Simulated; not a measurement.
# From formation energies to a reaction energy: In3GaP4

Computed with an electronic-structure code, DFT PBE, scalar-relativistic, plane waves, PAW. All cells share a 420 eV cutoff and Γ-centred k meshes spaced at most about 0.3 Å⁻¹ (2π included). No spin polarisation.

The zero of energy is the elements' standard structures at the same level; no fitted shifts are applied. The references include black phosphorus.

Temperature and zero-point effects are left out. The reference form of P is held partly by dispersion forces, which this level lacks.

A trial structure of In3GaP4 (reached from: In and Ga ordered on zinc blende sites; relaxed: space group P-43m (No. 215), a = 5.846 Å) has a formation energy of -0.275 eV/atom. At its composition the lowest mixture among the elements and 6 reference phases computed alike (others may be missing) consists of these:

```json
{"phase": "GaP (F-43m)", "source": "Materials Project", "ΔE_f (eV/atom)": "-0.432"}
{"phase": "InP (F-43m)", "source": "Materials Project", "ΔE_f (eV/atom)": "-0.245"}
```

**Question.** Write the balanced decomposition and find its energy per atom, per formula unit and per mole of formula units.

**Answer.** Balancing In, Ga and P gives In3GaP4 → GaP + 3 InP. The left side holds 8 atoms, and the products take 2/8 (GaP) and 6/8 (InP) of them. The mixture therefore lies at 2/8 × (-0.432) + 6/8 × (-0.245) = -0.292 eV/atom. The reaction energy is -0.292 − (-0.275) = -0.017 eV/atom. Times 8 atoms that is -0.136 eV per In3GaP4, and times 96.485 it is -13 kJ per mole of In3GaP4. Decomposition is downhill, so the trial structure is unstable against this mixture. A margin this small is within the errors of the functional.
